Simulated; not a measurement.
NiAs-type LuSb

Level of theory: DFT, PBE, scalar-relativistic, no spin polarisation; plane waves to 420 eV with PAW datasets, 8×8×6 k-mesh, Gaussian smearing of 0.05 eV; PAW files: the program's generated set soft_2.

```yaml
crystal:
  lattice:
    - [4.29963, 0.00000, 0.00000]
    - [-2.14981, 3.72359, 0.00000]
    - [0.00000, 0.00000, 7.24549]
  atoms:
    - { symbol: Lu, position: [0.00000, 0.00000, 0.00000] }
    - { symbol: Lu, position: [0.00000, 0.00000, 0.50000] }
    - { symbol: Sb, position: [0.33333, 0.66667, 0.25000] }
    - { symbol: Sb, position: [0.66667, 0.33333, 0.75000] }
```

This is a trial structure: such lanthanide and actinide compounds mostly take the rock-salt structure.

The geometry was relaxed with PBE and stays fixed; the gap of the first row includes a band path, the others are on their meshes. A negative pressure means that the level wants a smaller cell.

```tsv
level	k-mesh	gap (eV)	P (GPa)	f electrons (Löwdin)	rough cost (core-min)
PBE	8×8×6	metal	0.0	13.99	–
```

Question: One more run on this cell gave a gap of zero (metallic), a pressure of -0.6 GPa. Which level was it?
A. PBE with spin–orbit coupling (8×8×6)
B. r²SCAN (8×8×6, 500 eV)
C. PBEsol (8×8×6)
D. LDA (8×8×6)

Answer: B.

Question: One more run on this cell gave a gap of zero (metallic), a pressure of -4.9 GPa. Which level was it?
A. r²SCAN (8×8×6, 500 eV)
B. PBE with spin–orbit coupling (8×8×6)
C. PBEsol (8×8×6)
D. LDA (8×8×6)

Answer: D.

The levels offered and not asked for:
```json
{"level": "PBE with spin–orbit coupling", "k-mesh": "8×8×6", "gap (eV)": "metal", "P (GPa)": "-0.2", "f electrons (Löwdin)": "13.99", "rough cost (core-min)": "2.9"}
{"level": "PBEsol", "k-mesh": "8×8×6", "gap (eV)": "metal", "P (GPa)": "-2.8", "f electrons (Löwdin)": "13.99", "rough cost (core-min)": "0.29"}
```

**Why the levels differ.**

To first order a pressure P at this geometry moves the equilibrium volume by ΔV/V ≈ P/B0, with B0 = 60 GPa from PBE's equation of state: PBE with spin–orbit coupling −0.22/59.6 = −0.4 %, about 28.9 Å³/atom; r²SCAN −0.64/59.6 = −1.1 %, about 28.7 Å³/atom; PBEsol −2.83/59.6 = −4.7 %, about 27.6 Å³/atom; LDA −4.89/59.6 = −8.2 %, about 26.6 Å³/atom (from 29.00). These are estimates, not relaxations, and those over 6 % overshoot where the cell shrinks, since it stiffens.

The pressures rise from LDA over PBEsol to PBE. The gradient terms favour an uneven density and so weaken the binding; PBEsol's are smaller than PBE's, and LDA has none.

Pressures are a third of the stress tensor's trace; costs are rough, on shared cores (Arm Neoverse V2).
